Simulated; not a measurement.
The calculation used DFT PBE, scalar-relativistic, plane waves, PAW. All cells share a 420 eV cutoff and Γ-centred k meshes spaced at most about 0.3 Å⁻¹ (about 0.25 or finer for metals, 2π included). No spin polarisation.

Temperature and zero-point effects are left out.

Two relaxed structures of Be₂B₃:

1. Space group Pmm2 (No. 25), orthorhombic, a = 2.970 Å, b = 5.875 Å, c = 4.278 Å. Be on a site of symmetry mm2 has 7 B at 1.95–2.05 Å, 1 B at 2.32 Å and 4 Be at 2.64 Å; around Be on a second site of symmetry mm2 lie 3 B at 2.00–2.03 Å, 5 B at 2.25–2.31 Å and 4 Be at 2.52 Å; around Be on a site of symmetry m lie 5 B at 2.03–2.05 Å, 3 B at 2.25–2.30 Å and 5 Be at 2.52–2.65 Å; B on a site of symmetry m has 4 B at 1.72–1.74 Å and 4 Be at 2.00–2.05 Å; B on a site of symmetry mm2 has 2 B at 1.72 Å, 1 Be at 1.95 Å and 5 Be at 2.25–2.32 Å; 2 more sites not described.

2. Space group C2/m (No. 12), monoclinic, a = 10.307 Å, b = 2.976 Å, c = 5.095 Å, β = 97.9°. Be on its first site has 1 B at 1.79 Å, 1 B at 1.94 Å, 4 B at 2.10–2.18 Å and 3 Be at 2.34–2.48 Å; around Be on its second site lie 7 B at 1.87–2.07 Å, 1 Be at 2.08 Å and 1 Be at 2.34 Å; around B on its first site lie 3 B at 1.78–1.81 Å, 1 Be at 1.79 Å and 3 Be at 1.96–2.10 Å; around B on its second site lie 3 B at 1.68–1.74 Å and 4 Be at 1.87–1.96 Å; B on its third site has 1 B at 1.68 Å, 2 B at 1.81 Å and 5 Be at 2.07–2.18 Å.

Problem. Which would you expect to be lower, and how large is the difference?

Solution. Cell 2 is lower, by 275 meV/atom. Cell 1 has space group Pmm2 (No. 25), 7.5 Å³/atom and no gap on its mesh; cell 2 has space group C2/m (No. 12), 7.7 Å³/atom and no gap. Counting B atoms around Be (those within 1.25 times the shortest such distance or 1.15 times the sum of covalent radii, 1.27 where that leaves under three; a plus sign parts nearer from farther groups; a slash parts the counts of unlike sites), cell 1 has Be 3+5/5+3/7+1 and cell 2 has Be 6/7. Cell 1 and cell 2 both hold B–B nets. The lower one is the more open, so pressure narrows the difference. Origin: cell 1 and cell 2, each invented, then shaken at random and relaxed again.

Cells relaxed within their symmetry can be saddle points.
